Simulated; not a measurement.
**Cu started on a Si site in chalcopyrite CdSiP2, 64 atoms, charge −1**

All numbers come from an electronic-structure code (PAW, plane waves, no spin–orbit coupling) at the single k point (¼, ¼, ¼) without its symmetry partners. The atoms were relaxed with PBEsol in a fixed cell; other functionals are single points on those atoms unless said otherwise. The valence top and gap of the host come from its small cell on a dense mesh, with the band extrema sought between the mesh points, lined up by the mean potential, PBEsol gap 1.24 eV, r²SCAN gap 1.59 eV. The charge correction uses an assumed dielectric constant of 10.

Cell: a = 11.289 Å, b = 11.289 Å, c = 10.501 Å, α = 90.00°, β = 90.00°, γ = 90.00°.

Nearest atoms after relaxation, from the placed atom (for vacancies from the middle of the vacant sites): P at 2.21 Å, P at 2.23 Å, P at 2.25 Å, P at 2.27 Å.

Chemical potentials μ are those of reference phases of the elements at zero temperature by the same functional (the usual solids, diamond for C, grey Sn, and the molecules H2, N2, O2, F2, Cl2, Br2 and S8).

```csv
functional,E(defect) − E(host) − Σ nμ + q·E_VBM (eV),monopole (eV),alignment (eV),formation energy at E_F = VBM (eV),moment (μB),"wall time, shared host"
PBEsol,2.62,0.19,-0.05,2.76,2.0,15 s on NVIDIA H100 (relaxation)
```

Q: Estimate the formation energy and moment that r²SCAN gives on these atoms.

A: 2.94 eV at E_F = VBM (2.80 eV before the monopole term 0.19 eV and the alignment -0.05 eV), moment 2.0 μB.

r²SCAN one-electron levels near the gap (the ten most localised at most), from the host's valence top, not corrected for the charge's images:

```tsv
level (eV)	spin	filling	atoms sharing it	element of the atom with most weight
-0.23	up	1.00	32.8	spread
-0.16	down	1.00	26.6	spread
-0.08	up	1.00	13.2	P
0.01	down	1.00	11.8	P
0.03	up	1.00	16.1	P
0.11	up	1.00	18.4	P
0.45	down	0.00	12.0	Cu
0.50	down	0.00	12.7	Cu
```

The charge may sit partly in a band of the host, at the cell's one k point and not at the band edge; then the formation energy is too high and the charge correction doesn't apply as it stands.

All elements are taken at their own reference at once; growth conditions shift these energies, within the limits that competing phases set.

One k point and a cell of this size can leave errors of several tenths of an eV in such numbers.
